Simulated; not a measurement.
## ZnBr2 (3R-MoS2 type) under strain

ZnBr2 built on the 3R-MoS2 prototype, relaxed with r2SCAN+rVV10 in a PAW code. The symmetry is R3m (No. 160, trigonal); a = 3.628 Å, c = 19.642 Å in the conventional setting, 24.88 Å³ an atom. Zn is surrounded by 6 Br at 2.66 Å; Br is surrounded by 3 Zn at 2.66 Å.

The axes x, y and z are those of this cell:
```
Zn Br
1.0
     1.81405    1.04734    6.54745
    -1.81405    1.04734    6.54745
     0.00000   -2.09468    6.54745
Zn Br
1 2
Cartesian
  0.0000 0.0000 0.0001
  0.0000 0.0000 8.1798
  0.0000 0.0000 4.9150
```

Unstrained: PBE gives an indirect gap of 2.307 eV, from T to Γ; the least direct gap is 2.404 eV at Γ. The r2SCAN gap is indirect, 2.898 eV (T to Γ), below the direct gap of 2.996 eV at Γ. The HSE06 gap is indirect, 3.470 eV (T to Γ), below the direct gap of 3.574 eV at Γ. Meshes: PBE 8×8×8, r2SCAN 8×8×8, HSE06 6×6×6. Strains are changes of length per length. After each strain the atoms were relaxed again with r2SCAN+rVV10 within the symmetry that the strain leaves, so tilts or polar shifts that break it weren't tested; points keep the names that they have in the unstrained zone. Note: simulated data, non-magnetic, for a generated structure that need not be the stable one.

Changes of the least gap in eV (an overlap counts as a negative gap):
```tsv
strain	volume change (%)	space group	PBE	r2SCAN	HSE06
uniaxial -1.39 % along z	-1.4	R3m	-0.008	-0.004	-0.006
isotropic -3.61 % on every length	-10.4	R3m	+0.084	-0.025	–
```

Uniaxial -1.39 % along z, other directions held. HSE06: the gap goes from 3.470 to 3.464 eV (-0.006 eV). Stress change with PBE, compression positive: xx +0.12, yy +0.12, zz +0.51 GPa.

Isotropic -3.61 % on every length. r2SCAN: the gap goes from 2.898 to 2.873 eV (-0.025 eV); the edges go from T → Γ to T → (-0.143, -0.143, 0.385). Stress change with PBE, compression positive: xx +6.00, yy +6.00, zz +2.83 GPa.

The runs are scalar-relativistic, without spin-orbit coupling.

Where an edge lies off the special points, it is a point of the mesh or the k point where a search put PBE's edge or least direct gap, reused for the other functionals, whose own edges may lie a little apart.

Coordinates of k points refer to the reciprocal vectors of the primitive cell of the runs.

Wall time of the runs with 3 atoms in the input: PBE single point (3 runs), 4 to 8.7 s each; r2SCAN single point (3 runs), 11 to 16 s each; HSE06 single point (2 runs), 2.8 to 6.6 min each. They ran on 2 to 4 threads of Arm Neoverse N1 (where recorded). This isn't a like-for-like benchmark. Some hosts were shared, so the times are rough. The program was a development build.
